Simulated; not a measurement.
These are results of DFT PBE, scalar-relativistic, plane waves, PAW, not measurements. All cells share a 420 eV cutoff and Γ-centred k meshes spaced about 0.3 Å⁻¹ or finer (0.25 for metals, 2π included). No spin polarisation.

All energies are static (0 K, no zero-point motion).

Two forms of Sn₄F₃ were relaxed alike.

1.

Space group R-3m:H (No. 166). a = 4.301 Å, b = 4.301 Å, c = 27.954 Å, α = 90.00°, β = 90.00°, γ = 120.00°
```tsv
atom	site	symmetry	x	y	z
Sn	6c	3m	0.3333	0.6667	0.9506
Sn	6c	3m	0.3333	0.6667	0.8064
F	3a	-3m	0.0000	0.0000	0.0000
F	6c	3m	0.6667	0.3333	0.7010
```

2.

Space group P4/nmm:1 (No. 129). a = 4.114 Å, b = 4.114 Å, c = 17.255 Å, α = 90.00°, β = 90.00°, γ = 90.00°
```
atom  site  symmetry       x       y       z
  Sn    2c       4mm  0.5000  0.0000  0.0867
  Sn    2c       4mm  0.0000  0.5000  0.2621
  Sn    2c       4mm  0.0000  0.5000  0.6366
  Sn    2c       4mm  0.0000  0.5000  0.4566
   F    2a      -4m2  0.5000  0.5000  0.0000
   F    4f      2mm. 0.5000  0.5000  0.8269
```

Question: Which is lower in energy, and by how much?

Answer: Cell 2 is lower, by 105 meV/atom. Cell 1 has space group R-3m (No. 166), 21.3 Å³/atom and no gap on its mesh; cell 2 has space group P4/nmm (No. 129), 20.9 Å³/atom and no gap. Counting F atoms around Sn (those within 1.25 times the shortest such distance or 1.15 times the sum of covalent radii; the shortest distance is added where it is long for a bond; a slash parts the counts of unlike sites), cell 1 has Sn 4 from 3.9 Å/4+3 from 2.3 Å and cell 2 has Sn 4 from 2.6 Å/4 from 3.9 Å/4 from 5.3 Å/8 from 2.5 Å. In cell 1, Sn on its first site has 1 F at 2.34 Å, 3 F at 2.52 Å and 3 F at 2.84 Å; Sn on its second site is surrounded by 3 Sn at 2.90 Å; F on a site of symmetry -3m is surrounded by 6 F at 2.66 Å and 6 Sn at 2.84 Å (long contacts); 1 more site not described. In cell 2, around Sn on its first site lie 8 F at 2.54 Å; around Sn on its second site lie 4 F at 2.57 Å and 5 Sn at 3.36–3.39 Å; F on a site of symmetry -4m2 is surrounded by 4 Sn at 2.54 Å and 6 F at 2.91–2.99 Å; 3 more sites not described. Both come from trial cells of a structure search.

Weakly bound directions are ill-defined at this level, which has no dispersion term (R-3m), and this can change margins and order among such cells. In R-3m an odd number of electrons in the primitive cell allows no gap without spin; a larger cell or a magnetic state could open one. Cell 2 has imaginary phonons (to 71i cm⁻¹ on its k mesh, which matters in a metal), so it may be a saddle point. Other cells relaxed within their symmetry can be saddle points.

Wall-clock times, where recorded: PBE cell relaxation (2 runs, 7 to 14 atoms), 3.5 to 3.7 min each on one thread; PBE phonon run, 8.2 min on 3 threads. They ran on Intel Xeon 6975P-C (Granite Rapids). Launch command of the longest: `dft run input.yaml --threads 3 --pin off --max-ram 7680MiB --backend cpu --events-out ev --progress --plain --runs-dir out`. Each time covers all that its run computed. The hosts were shared with other jobs. The program was a development build.
